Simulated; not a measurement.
**NdPb3 (AuCu3-type structure)**

The computed numbers are results of PBEsol, scalar-relativistic (collinear spin) in a plane-wave PAW code at 420 eV, Γ-centred 6×6×6 mesh, 0.05 eV Gaussian smearing; PAW files: the program's generated set soft_2.

```cif
data_structure
_symmetry_space_group_name_H-M 'P 1'
_symmetry_Int_Tables_number 1
_cell_length_a 4.8402
_cell_length_b 4.8402
_cell_length_c 4.8402
_cell_angle_alpha 90.000
_cell_angle_beta 90.000
_cell_angle_gamma 90.000
_cell_volume 113.39
loop_
_atom_site_label
_atom_site_type_symbol
_atom_site_fract_x
_atom_site_fract_y
_atom_site_fract_z
_atom_site_occupancy
Nd1 Nd 0.00000 0.00000 0.00000 1
Pb1 Pb 0.00000 0.50000 0.50000 1
Pb2 Pb 0.50000 0.50000 0.00000 1
Pb3 Pb 0.50000 0.00000 0.50000 1
```

The start was a prototype's sites filled with these elements; the Crystallography Open Database holds the compound in this structure.

Magnetic state: ferromagnetic, site spin moments Nd 3.44 μB.

Task: Which orbitals carry the states at the Fermi level, and how many states are there?

Result: Within 0.1 eV of it: Nd 4f 73 %, Pb 6p 17 % (shares among the projected shells). The Fermi level sits on a steep edge: the density of states is 11.2, 3.6 and 4.1 states/eV per cell at −0.1, 0 and +0.1 eV.

Density of states (tetrahedra, averaged over 0.3 eV; states/eV per cell of 4 atoms; energy in eV from the Fermi level; projections on Löwdin-orthogonalised atomic orbitals, summed over sites):

```
    E  total  Pb 6p  Nd 4f up  Nd 4f down  Nd 5d up  Nd 5d down
-7.60    1.5    0.2       0.0         0.0       0.1         0.1
-7.30    1.5    0.1       0.0         0.0       0.1         0.1
-7.00    1.4    0.1       0.0         0.0       0.1         0.1
-6.70    0.4    0.0       0.0         0.0       0.0         0.0
-6.40    0.0    0.0       0.0         0.0       0.0         0.0
-6.10    0.0    0.0       0.0         0.0       0.0         0.0
-5.80    0.0    0.0       0.0         0.0       0.0         0.0
-5.50    0.0    0.0       0.0         0.0       0.0         0.0
-5.20    0.0    0.0       0.0         0.0       0.0         0.0
-4.90    0.0    0.0       0.0         0.0       0.0         0.0
-4.60    0.0    0.0       0.0         0.0       0.0         0.0
-4.30    0.0    0.0       0.0         0.0       0.0         0.0
-4.00    0.2    0.2       0.0         0.0       0.0         0.0
-3.70    1.1    0.9       0.0         0.0       0.1         0.0
-3.40    1.8    1.3       0.0         0.0       0.1         0.1
-3.10    1.6    1.1       0.0         0.0       0.1         0.1
-2.80    2.0    1.5       0.0         0.0       0.1         0.1
-2.50    2.9    2.2       0.0         0.0       0.2         0.2
-2.20    3.4    2.4       0.0         0.0       0.4         0.3
-1.90    3.5    2.3       0.1         0.0       0.5         0.4
-1.60    3.4    2.2       0.1         0.0       0.4         0.4
-1.30    1.6    1.1       0.0         0.0       0.1         0.2
-1.00    2.5    1.3       0.3         0.0       0.5         0.1
-0.70    2.5    1.2       0.4         0.0       0.2         0.4
-0.40    4.6    0.8       3.2         0.0       0.2         0.1
-0.10    9.3    0.8       8.0         0.0       0.2         0.2
 0.20    4.9    1.5       2.4         0.1       0.3         0.3
 0.50    8.8    1.0       7.0         0.1       0.3         0.2
 0.80    3.5    1.4       0.8         0.2       0.3         0.3
 1.10    3.2    1.3       0.5         0.3       0.5         0.2
 1.40    2.7    1.1       0.1         0.5       0.3         0.3
 1.70    4.3    1.3       0.1         1.7       0.7         0.3
 2.00    9.0    0.8       0.0         6.5       1.1         0.3
 2.30    5.9    0.9       0.0         2.7       1.3         0.7
 2.60   11.9    0.9       0.0         8.0       1.1         1.1
 2.90    7.0    1.4       0.0         2.0       1.3         1.4
 3.20    4.1    1.2       0.0         0.3       0.6         1.3
 3.50    4.3    1.5       0.0         0.1       0.8         0.9
 3.80    3.0    1.3       0.0         0.1       0.3         0.6
 4.10    3.1    1.6       0.0         0.1       0.2         0.6
 4.40    3.2    1.9       0.0         0.0       0.3         0.2
 4.70    4.2    2.5       0.0         0.0       0.4         0.3
 5.00    3.1    1.8       0.0         0.1       0.1         0.5
 5.30    2.0    1.1       0.0         0.0       0.2         0.2
 5.60    2.2    1.2       0.0         0.0       0.3         0.2
 5.90    2.4    1.3       0.0         0.0       0.3         0.3
```

Without a U the open 4f shell is pinned at the Fermi level, an artefact: in the real crystal it splits into occupied and empty levels away from it, and its large orbital moment is missing here. These numbers lack spin–orbit coupling. The run wasn't fully tested for a lower electronic state. The order of the orbitals lowers the symmetry, along an axis that is one of several equivalent ones. Site moments are of spin, integrated over atomic spheres. The run holds 0.6 f electrons more on Nd than the trivalent ion has, so it is between trivalent and divalent here. In such compounds it is trivalent as a rule, so this state is likely an artefact, and the extra f charge swells the ion. No antiparallel order was tried.

The open shells may stand above their lowest state, and forces and pressures are less sure for it.

Run time: the run behind this (4 atoms in its input, 3 SCF iterations) took 25 s of wall time on 4 threads (processor not recorded). The program was a development build.
